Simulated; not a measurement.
An input and the part of its output that reports the observables at the nuclei.

The cell is an entry of the Crystallography Open Database (COD), relaxed with PBE at fixed cell and then changed (z compressed by 2 %, ions relaxed).

```yaml
crystal:
  lattice:
    - [5.779, 0.0, 0.0]
    - [0.0, 6.197, 0.0]
    - [0.0, 0.0, 2.85572]
  atoms:
    - { symbol: Ge, position: [0.1657019076, 0.6280627446, 0.0] }
    - { symbol: Ge, position: [0.8342980924, 0.3719372554, 0.0] }
    - { symbol: Ge, position: [0.3342980924, 0.1280627446, 0.5] }
    - { symbol: Ge, position: [0.6657019076, 0.8719372554, 0.5] }
    - { symbol: Pt, position: [0.0, 0.0, 0.0] }
    - { symbol: Pt, position: [0.5, 0.5, 0.5] }
kpoints:
  mp_grid: { grid: [8, 8, 16] }
scf:
  occupations: { method: fermi_dirac, width: 0.05 }
hamiltonian:
  xc: pbe
  pseudopotentials: { kind: paw }
output:
  forces: true
  stress: true
  populations: true
  efg: { quadrupole_moments_barn: { Ge: -0.196 }, contact_densities: true }
relax:
  f_tol: 0.02
  max_steps: 60
```

```sh
dft run input.yaml --threads 1 --pin off --max-ram 3072MiB --backend cpu --events-out ev --progress --plain --runs-dir out
```

The run relaxes the ions first, and the block belongs to the relaxed positions.

Of the output, the block on the nuclei alone is shown; the set-up, the SCF iterations, energies, forces and stress are cut. One atom of each set with nearly equal values is shown.

```
--- PAW observables at the nuclei: V_zz in 10²¹ V/m², potentials from the cell's mean, atoms counted from 1 ---
  atom   1  Ge V_zz =    +9.759917   η = 0.5089   by run symmetry: allowed   C_q = -46.2548 MHz
            electrostatic potential = -4329.619932 V   contact ρ = 210261.332300 e/Å³
  atom   5  Pt V_zz =   +13.093576   η = 0.5777   by run symmetry: allowed
            electrostatic potential = -16117.732730 V   contact ρ = 12084561.088043 e/Å³
```

The relaxation (3 steps) took 46 s of wall time (46 s of CPU time) and 1.3 GiB at its peak, on 1 thread of AMD EPYC 9R45 (Zen 5) (x86_64; 16 cores open to the job, memory cap 3.0 GiB, no GPU), a shared host with a load of 0.2 a core.

The run finds no gap above 0.1 eV (a metal, or nearly one), so the gradients can move by 10 % or more with the k-mesh. Spin–orbit coupling is left out, which by the program's warning shifts gradients at and beside heavy atoms such as Pt by some per cent, and by up to a factor of two. At this changed cell the PBE pressure is 9 GPa.
